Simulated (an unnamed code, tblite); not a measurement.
# LaAs with GFN2-xTB from a Python script

These are simulated results from tblite 0.8.0, not measurements. The cell was built from a prototype and was relaxed with r2SCAN in plane waves (unnamed code). Not every such cell is a known phase. All runs are without spin polarisation.

Space group F-43m (No. 216), cubic; a = 6.800 Å in the conventional setting, 39.31 Å³ an atom. La has 4 As at 2.94 Å; As has 4 La at 2.94 Å.

tblite solves periodic systems at the zone centre alone, so the script builds a cluster of 2×2×2 conventional cells (64 atoms), which folds in a coarse mesh of k points.

Input script:

```python
import json
from ase import Atoms
from ase.build import make_supercell
from ase.units import Bohr, GPa, Hartree
from tblite.interface import Calculator

atoms = Atoms(['La', 'As'],
              cell=[[0.0, 3.40013156, 3.40013156], [3.40013156, 0.0, 3.40013156], [3.40013156, 3.40013156, 0.0]],
              scaled_positions=[[0.0, 0.0, 0.0], [0.25, 0.25, 0.25]],
              pbc=True)
cluster = make_supercell(atoms, [[-2, 2, 2], [-2, -2, 2], [2, -2, 2]])
calc = Calculator('GFN2-xTB', cluster.numbers, cluster.positions / Bohr, lattice=cluster.cell[:] / Bohr, periodic=cluster.pbc)
calc.set('temperature', 0.02 / Hartree)
calc.set('max-iter', 150)
res = calc.singlepoint()
levels = res.get('orbital-energies') * Hartree
nv = round(res.get('orbital-occupations').sum() / 2)
cells = len(cluster) // len(atoms)
out = {'energy_per_cell': res.get('energy') * Hartree / cells, 'homo': levels[nv - 1], 'lumo': levels[nv],
       'stress': (-res.get('virial') * Hartree / cluster.get_volume() / GPa).tolist(), 'charges': res.get('charges')[:len(atoms)].tolist(), 'electrons': 2 * nv / cells}
json.dump(out, open('results.json', 'w'))
for key, value in out.items():
    print(key, value)
```

Command: `python run.py`.

Output:

```
------------------------------------------------------------
  cycle        total energy    energy error   density error
------------------------------------------------------------
      1     -115.3173627181  -1.1554711E+02   2.6656409E-01
      2     -97.98449964850   1.7332863E+01   5.8991975E-01
      3     -116.3783358235  -1.8393836E+01   2.0020024E-01
      4     -116.6445838508  -2.6624803E-01   1.6070210E-01
      5     -117.0025963539  -3.5801250E-01   9.8423807E-02
      6     -117.0271598369  -2.4563483E-02   9.2378268E-02
      7     -117.1593125259  -1.3215269E-01   4.0389531E-02
      8     -117.1782904213  -1.8977895E-02   2.3499103E-02
      9     -117.1867432815  -8.4528602E-03   1.8840933E-02
     10     -117.1887841443  -2.0408628E-03   1.7031475E-02
     11     -117.1917535422  -2.9693979E-03   9.5134464E-03
     12     -117.1940845228  -2.3309806E-03   4.5473031E-03
     13     -117.1947910308  -7.0650804E-04   2.2794339E-03
     14     -117.1947287585   6.2272322E-05   2.5868224E-03
     15     -117.1947790393  -5.0280831E-05   2.4613638E-03
     16     -117.1947703962   8.6431098E-06   2.4163112E-03
     17     -117.1948549314  -8.4535132E-05   1.8713964E-03
     18     -117.1949922657  -1.3733432E-04   8.2581132E-04
     19     -117.1949951654  -2.8997271E-06   8.6019807E-04
     20     -117.1949951664  -1.0235652E-09   7.9946421E-04
     21     -117.1950034234  -8.2569336E-06   6.9681252E-04
     22     -117.1950135720  -1.0148668E-05   4.9937490E-04
     23     -117.1950149420  -1.3699373E-06   3.9427519E-04
     24     -117.1950158292  -8.8719712E-07   3.6420599E-04
     25     -117.1950155863   2.4284621E-07   3.6506464E-04
     26     -117.1950121146   3.4717190E-06   4.0567775E-04
     27     -117.1950159523  -3.8377426E-06   3.0952994E-04
     28     -117.1950172995  -1.3471109E-06   2.5943116E-04
     29     -117.1950172768   2.2643036E-08   2.1386902E-04
     30     -117.1950169010   3.7585247E-07   1.9711789E-04
     31     -117.1950178549  -9.5389763E-07   1.4827173E-04
     32     -117.1950178724  -1.7498650E-08   1.5043298E-04
     33     -117.1950182277  -3.5539701E-07   1.3991427E-04
     34     -117.1950180363   1.9141893E-07   1.3891550E-04
     35     -117.1950181644  -1.2808168E-07   1.3108870E-04
     36     -117.1950185220  -3.5761921E-07   9.8353486E-05
     37     -117.1950185214   6.6945915E-10   9.8743418E-05
     38     -117.1950184038   1.1756892E-07   1.0414554E-04
     39     -117.1950183889   1.4919124E-08   1.0157368E-04
     40     -117.1950185173  -1.2838822E-07   9.0390286E-05
     41     -117.1950183790   1.3826597E-07   1.1464179E-04
     42     -117.1950183925  -1.3476992E-08   1.1604291E-04
     43     -117.1950183978  -5.2966982E-09   1.1553054E-04
     44     -117.1950183810   1.6778856E-08   1.1732676E-04
     45     -117.1950184142  -3.3220758E-08   1.1618097E-04
     46     -117.1950184645  -5.0324971E-08   1.0909011E-04
     47     -117.1950185988  -1.3426202E-07   9.1369190E-05
     48     -117.1950185495   4.9281553E-08   1.0196002E-04
     49     -117.1950187687  -2.1916505E-07   5.2291187E-05
     50     -117.1950188088  -4.0135120E-08   4.0433400E-05
     51     -117.1950187956   1.3197536E-08   4.6434690E-05
     52     -117.1950187823   1.3321852E-08   4.9988219E-05
     53     -117.1950187827  -3.8905057E-10   4.9900630E-05
     54     -117.1950187017   8.0977287E-08   7.6097790E-05
     55     -117.1950187393  -3.7547238E-08   6.6303344E-05
     56     -117.1950187836  -4.4328232E-08   5.2345180E-05
     57     -117.1950187842  -6.3590733E-10   5.2844393E-05
     58     -117.1950188371  -5.2874768E-08   2.8835829E-05
     59     -117.1950188317   5.3989879E-09   3.2060004E-05
     60     -117.1950188020   2.9698143E-08   5.1172711E-05
     61     -117.1950188296  -2.7623400E-08   3.4804028E-05
     62     -117.1950188341  -4.4496886E-09   3.1660669E-05
     63     -117.1950188337   3.5605296E-10   3.1236627E-05
     64     -117.1950188242   9.4890282E-09   3.6435398E-05
     65     -117.1950188298  -5.5291736E-09   3.3432771E-05
     66     -117.1950188319  -2.1941844E-09   3.2981916E-05
     67     -117.1950188314   5.9826277E-10   3.2819789E-05
     68     -117.1950188368  -5.4260312E-09   2.9060325E-05
     69     -117.1950188425  -5.6830061E-09   2.6859224E-05
     70     -117.1950188426  -9.6449071E-11   2.7126249E-05
     71     -117.1950188460  -3.4108041E-09   2.3376280E-05
     72     -117.1950188509  -4.8917030E-09   1.7469763E-05
------------------------------------------------------------

energy_per_cell -99.6574655651161
homo -9.574127933951779
lumo -9.385116205143675
stress [[-0.4006305390284732, -8.044547226937792e-07, 9.523539963694846e-07], [-8.044547226127624e-07, -0.4006305383344812, 7.858892826240626e-07], [9.52353996351979e-07, 7.858892826759531e-07, -0.4006305385028036]]
charges [0.3866768295871612, -0.38664839434426146]
electrons 8.0
```

The cycle table is in hartree for the whole cluster, and the lines after it are in eV (the energy for one cell). The printed stress is in GPa and positive in compression, and the pressure is its mean diagonal.

GFN2-xTB gives a gap of 0.19 eV. On the same cell, plane-wave PBE (unnamed code, 6×6×6 k points and the special points) gives a gap of 1.44 eV and r2SCAN a gap of 1.68 eV; on shared hosts these took about 3.6 and 7.8 core-seconds on the 2-atom cell. Spin-orbit coupling, left out in all these runs, can cut or reorder the gap by tenths of an eV, up to about 1 eV with Pb or Bi. xTB was fitted to molecules, so gaps, charges and pressures of solids can be far off, and the gap also depends on the size of the cluster.

The same script was run on cells scaled at fixed shape and fractional coordinates:

```csv
volume (Å³/atom),energy (meV/atom),"pressure (GPa, positive in compression)",gap (eV)
34.59,35.7,3.33,0.35
36.95,4.2,1.08,0.26
39.31,0.0,-0.40,0.19
41.67,12.3,-1.42,0.14
44.03,38.4,-1.18,0.10
```

A Birch-Murnaghan fit puts the minimum at 38.65 Å³/atom, 1.7 % below the given cell, with a bulk modulus of 22.1 GPa at fixed shape.

xTB was fitted mostly to molecules, and a small cluster samples few k points, so gaps, pressures and kinks along a curve can be far from a solid's.

Spin-orbit coupling is left out.
